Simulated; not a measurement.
CrB:

```
CELL_PARAMETERS angstrom
0.00000 2.07968 2.07968
2.07968 0.00000 2.07968
2.07968 2.07968 0.00000
ATOMIC_POSITIONS crystal
Cr 0.50000 0.50000 0.50000
B 0.00000 0.00000 0.00000
```

The cell was built by a generator and needn't be a form met in nature.

Alike in all runs: program unnamed; functional PBE; potentials or basis built-in PAW; cutoff 420 eV (not typed: the program's choice for these potentials); k mesh 9 × 9 × 9; occupations fermi-dirac, width 0.05 eV.

Question: Only the start or the spin constraint differs. Which run ends lowest in energy?
A. collinear spin, ferromagnetic start of up to 2.2 μB; fixed moment 2.2
B. collinear spin, ferromagnetic start of up to 3 μB; fixed moment 3
C. collinear spin, program default start; fixed moment 0
D. collinear spin, ferromagnetic start of up to 1.5 μB; fixed moment 1.5
E. collinear spin, ferromagnetic start of up to 0.8 μB; fixed moment 0.8
F. collinear spin, ferromagnetic start of up to 3.8 μB; fixed moment 3.8

Answer: C.

```tsv
start	free energy over the lowest (meV/atom)	net moment (μB)	site or absolute moments (μB)	gap
collinear spin, ferromagnetic start of up to 0.8 μB; fixed moment 0.8	30.8	0.80	Cr +0.75; B -0.05	-
collinear spin, ferromagnetic start of up to 1.5 μB; fixed moment 1.5	180.9	1.50	Cr +1.32; B -0.04	-
collinear spin, ferromagnetic start of up to 2.2 μB; fixed moment 2.2	487.3	2.20	Cr +1.78; B +0.04	-
collinear spin, ferromagnetic start of up to 4.5 μB; fixed moment 4.5	2323.0	4.50	Cr +2.91; B +0.56	-
collinear spin, program default start; fixed moment 0	0.0	0.00	-	-
collinear spin, ferromagnetic start of up to 6 μB; fixed moment 6	4428.5	6.00	Cr +3.33; B +1.06	-
collinear spin, ferromagnetic start of up to 3.8 μB; fixed moment 3.8	1617.7	3.80	Cr +2.62; B +0.37	-
collinear spin, ferromagnetic start of up to 3 μB; fixed moment 3	954.9	3.00	Cr +2.23; B +0.18	-
```

All polarised runs hold their moment fixed, so the table maps the energy against it. A still lower state may exist.

Caveats: the total moment is fixed, so each spin has its own Fermi level; a cell with one magnetic atom can't hold antiferromagnetic order, which such compounds often take (some runs).

Run times: 8 timed runs behind this (PBE single point; inputs of 2 atoms) needed 0.95 to 1.8 s of wall time each (median 1.2 s), on 2 threads of Arm Neoverse V1. Launch command: `dft run input.yaml --threads 2 --pin off --max-ram 5632MiB --backend cpu --events-out ev --progress --plain --runs-dir out`. The hosts were shared, and the program was a development build.
